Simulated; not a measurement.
Level of theory: DFT PBE, scalar-relativistic, plane waves, PAW. Each cell gets a short relaxation within its symmetry: 420 eV, a coarse mesh through Γ, smearing of 0.15 eV, at most 16 steps to 0.08 eV/Å and 0.8 GPa. Magnetic atoms start with parallel moments. Energies are free energies per atom, good to about 0.1 eV/atom between metallic cells, end volumes are rough, and groups of ends are read at 0.1 Å.

Two trial cells of VPdCl₄, not yet relaxed:

A.

```
V Pd Cl
1.0
    -2.92719    2.92719    3.99458
     2.92719   -2.92719    3.99458
     2.92719    2.92719   -3.99458
V Pd Cl
1 1 4
Cartesian
  0.0000 0.0000 0.0000
  0.0000 0.0000 3.9946
  1.9397 1.9397 2.9819
  -1.9397 1.9397 5.0073
  0.9875 0.9875 -1.0127
  1.9397 -1.9397 5.0073
```

B.

```
V Pd Cl
1.0
     4.45801    0.00000    0.00000
    -2.22900    3.86075    0.00000
     0.00000    0.00000    8.89734
V Pd Cl
1 1 4
Direct
  0.00000 0.00000 0.50000
  0.00000 0.00000 0.00000
  0.33333 0.66667 0.33214
  0.66667 0.33333 0.66786
  0.00000 0.00000 0.71403
  0.00000 0.00000 0.28597
```

Problem. Compare their energies before and after the relaxation.

Solution. As given, B is lower by 0.71 eV/atom. Relaxed, A is lower by 0.36 eV/atom, so the order turns round. A goes from I-42m at 22.8 Å³/atom to I-42m at 28.1 Å³/atom and gains 2.18 eV/atom. B goes from P-3m1 at 25.5 Å³/atom to P-3m1 at 27.0 Å³/atom and gains 1.11 eV/atom. The closest pair in A goes from V–Cl at 1.73 Å to V–Cl at 2.20 Å. The closest pair in B goes from V–Cl at 1.90 Å to Pd–Cl at 2.26 Å. At the end: counting Cl atoms around Pd and V (those within 1.25 times the shortest such distance or 1.15 times the sum of covalent radii; a plus sign parts nearer from farther groups), A has V 4, Pd 4 and B has V 2+6, Pd 2.

Weakly bound directions are ill-defined at this level, which has no dispersion term (I-42m), and this can change margins and order among such cells. No Hubbard U is applied to the 3d shell of V. Other magnetic orders may lie lower.

Of two of the runs behind this (PBE cell relaxation; inputs of 6 atoms), the shorter took 66 s of wall time and the longer 2.3 min, on one thread of Arm Neoverse V1. Launch command: `dft run input.yaml --threads 1 --pin off --max-ram 2560MiB --backend cpu --events-out ev --progress --plain --runs-dir out`. The hosts were shared with other jobs. The program was a development build.
